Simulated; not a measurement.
Method: DFT PBE, scalar-relativistic, plane waves, PAW. All cells share a 420 eV cutoff and Γ-centred k meshes spaced at most about 0.3 Å⁻¹ (about 0.25 or finer for metals, 2π included). No spin polarisation.

All energies are static (0 K, no zero-point motion).

Two forms of Sr3Zn2H were relaxed alike.

1.

```
CELL_PARAMETERS angstrom
9.15190 0.00000 0.00000
-4.57595 7.92578 0.00000
0.00000 0.00000 4.66341
ATOMIC_POSITIONS crystal
Sr 0.14877 0.85123 0.00000
Sr 0.14877 0.29755 0.00000
Sr 0.70245 0.85123 0.00000
Zn 0.33333 0.66667 0.74525
Zn 0.33333 0.66667 0.25475
H 0.00000 0.00000 0.00000
```

2.

```
CELL_PARAMETERS angstrom
3.77818 0.00000 0.00000
0.00000 3.77818 0.00000
0.00000 0.00000 11.69209
ATOMIC_POSITIONS crystal
Sr 0.50000 0.50000 0.16224
Sr 0.50000 0.50000 0.50000
Sr 0.50000 0.50000 0.83776
Zn 0.00000 0.00000 0.33158
Zn 0.00000 0.00000 0.66842
H 0.00000 0.00000 0.00000
```

Question: Which would you expect to be lower, and how large is the difference?

Answer: Cell 2 is lower, by 0.32 eV/atom. Cell 1 has space group P-6m2 (No. 187), 56.4 Å³/atom and no gap on its mesh; cell 2 has space group P4/mmm (No. 123), 27.8 Å³/atom and no gap. Counting Sr or Zn atoms around H (for each partner element, those within 1.25 times its shortest distance or 1.15 times the sum of covalent radii, where it is the nearest in units of that sum or under 1.3; the shortest distance is added where it is long for a bond), cell 1 has H 3 and cell 2 has H 8 from 3.3 Å. The denser one is the lower, and pressure would at first widen the difference. In cell 1, around Sr lie 1 H at 2.36 Å, 2 Zn at 3.16 Å and 2 Sr at 4.08 Å; Zn is surrounded by 2 Zn at 2.29–2.38 Å and 3 Sr at 3.16 Å; H has 3 Sr at 2.36 Å. In cell 2, Sr on a site of symmetry 4mm is surrounded by 4 H at 3.28 Å, 4 Zn at 3.33 Å and 6 Sr at 3.78–3.95 Å; Zn is surrounded by 8 Sr at 3.32–3.33 Å, 5 Zn at 3.78–3.94 Å and 1 H at 3.88 Å; H has 8 Sr at 3.28 Å, 4 H at 3.78 Å and 2 Zn at 3.88 Å; 1 more site not described. Both come from invented guesses.

With hydrogen, zero-point motion can shift such differences by 10 meV/atom or more. Cells relaxed within their symmetry can be saddle points.
